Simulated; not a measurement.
A series in volume scale on MgS

All results are calculated. Periodic Kohn-Sham DFT of a crystal at fixed atoms, scaled to volume_scale times the given cell; pressure positive in compression, energy less spherical unpolarised free atoms, largest_vzz the field gradient of largest size among the nuclei.

The cell before it is scaled or strained (space group F-43m, No. 216):
```
MgS
1.0
      0.0000     2.8484     2.8484
      2.8484     0.0000     2.8484
      2.8484     2.8484     0.0000
Mg S
1 1
Direct
  0.00000 0.00000 0.00000
  0.25000 0.25000 0.25000
```

Settings of every row: method frozen-core PAW; functional PBE; relativity scalar; k mesh 13x13x13; filling fermi-dirac; smearing width 0.05 eV; wave cutoff 420 eV; paw set soft_2.

Atom start moment: 0 on all atoms.

Limits: the cell comes from a prototype or a list of computed structures and needn't be the stable phase.

```
row  volume scale  V (Å³/atom)  pressure (GPa)
  1          0.95       21.955           3.169
  2         0.975       22.532           1.495
  3             1        23.11           0.021
  4         1.025       23.688          -1.278
  5          1.05       24.266               ?
```

Question: what pressure should row 5 give?

Worked fit of pressure. Take u = (V_r/V)^(2/3) − 1 with V_r = 22.821 Å³ an atom, which is twice the finite (Eulerian) strain; such expansions in the strain, on which the Birch-Murnaghan equation of state is built, carry the rest volume and the bulk modulus. The shown rows have u = 0.02613, 0.00853, -0.00835, -0.02455. Least squares give pressure = 0.7344 + 87.386 × u + 221.11 × u² GPa; a straight line predicts inner rows, each left out in turn, worse (root mean square 0.09 against 0.0019 GPa). The rows lie off it by 0.000, -0.001, 0.001, 0.000. The pressure vanishes at u = -0.0086, or V = 23.12 Å³ an atom, and there the bulk modulus at fixed shape and fractions is B = −V dP/dV = (2/3)(1 + u) dP/du = 55.2 GPa. The withheld row has u = -0.0401, so the fit gives 0.7344 + 87.386 × (-0.0401) + 221.11 × (-0.0401)² = -2.414 GPa.

The calculation gave -2.422 GPa. The fit lies 0.008 GPa (0.14 % of the column's range) above it; its largest miss of a shown row is 0.001 GPa. This row lies beyond the range of the fit.

Run times: 5 timed runs behind this (inputs of 2 atoms) needed 5.7 to 19 s of wall time each (median 7.6 s), on one thread (processor not recorded). Launch command: `dft run input.yaml --threads 1 --pin off --max-ram 2048MiB --backend cpu --events-out ev --progress --plain --runs-dir out`. The program was a development build.
